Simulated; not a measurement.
Method: DFT PBE, scalar-relativistic, plane waves, PAW. All cells share a 420 eV cutoff and Γ-centred k meshes spaced at most about 0.3 Å⁻¹ (about 0.25 or finer for metals, 2π included). No spin polarisation.

These are static total energies at zero pressure.

Two forms of Li₄GeN₂ were relaxed alike.

A.

```yaml
crystal:
  lattice:
    - [-1.69324, 5.00693, 2.45432]
    - [1.69324, -5.00693, 2.45432]
    - [1.69324, 5.00693, -2.45432]
  atoms:
    - { symbol: Li, position: [0.37369, 0.73187, 0.64181] }
    - { symbol: Li, position: [0.96342, 0.26442, 0.69900] }
    - { symbol: Li, position: [0.09006, 0.73187, 0.35819] }
    - { symbol: Li, position: [0.56542, 0.26442, 0.30100] }
    - { symbol: Ge, position: [0.80122, 0.80122, 0.00000] }
    - { symbol: N, position: [0.15131, 0.99110, 0.16021] }
    - { symbol: N, position: [0.83089, 0.99110, 0.83979] }
```

B.

```yaml
crystal:
  lattice:
    - [5.27169, -1.61577, 0.00000]
    - [5.27169, 1.61577, 0.00000]
    - [-2.23364, 0.00000, 4.90444]
  atoms:
    - { symbol: Li, position: [0.14637, 0.14637, 0.36449] }
    - { symbol: Li, position: [0.00550, 0.00550, 0.61453] }
    - { symbol: Li, position: [0.54748, 0.54748, 0.04483] }
    - { symbol: Li, position: [0.36570, 0.36570, 0.21188] }
    - { symbol: Ge, position: [0.71473, 0.71473, 0.81117] }
    - { symbol: N, position: [0.16028, 0.16028, 0.99488] }
    - { symbol: N, position: [0.55994, 0.55994, 0.45821] }
```

Problem. Which is lower in energy, and by how much?

Solution. They are level within the accuracy (6 meV/atom apart, with B the lower in these runs). A has space group Imm2 (No. 44), 11.9 Å³/atom and no gap on its mesh; B has space group Cm (No. 8), 11.9 Å³/atom and a gap of 1.19 eV. Counting Ge or Li atoms around N (for each partner element, those within 1.25 times its shortest distance or 1.15 times the sum of covalent radii, where it is the nearest in units of that sum or under 1.3; a plus sign parts groups by distance over the sum of covalent radii), A has N 6+1 and B has N 7. In A, Li on its first site is surrounded by 2 N at 2.07 Å, 3 Li at 2.33–2.36 Å and 1 N at 2.36 Å; Ge is surrounded by 2 N at 1.86 Å and 4 Li at 2.62 Å; N has 1 Ge at 1.86 Å, 1 Li at 1.95 Å, 4 Li at 2.06–2.07 Å and 1 Li at 2.36 Å; 1 more site not described. In B, around Li on its first site lie 3 N at 2.02–2.06 Å and 3 Li at 2.28–2.38 Å; Ge has 1 N at 1.93 Å, 2 N at 2.10 Å and 7 Li at 2.56–2.74 Å; around N on its first site lie 5 Li at 1.99–2.09 Å and 2 Ge at 2.10 Å; 4 more sites not described. Both come from invented guesses.

The k mesh leaves some 4 meV/atom of noise in the energy of each metallic cell. Kohn–Sham gaps at this level usually fall short of measured ones. Cells relaxed within their symmetry can be saddle points.
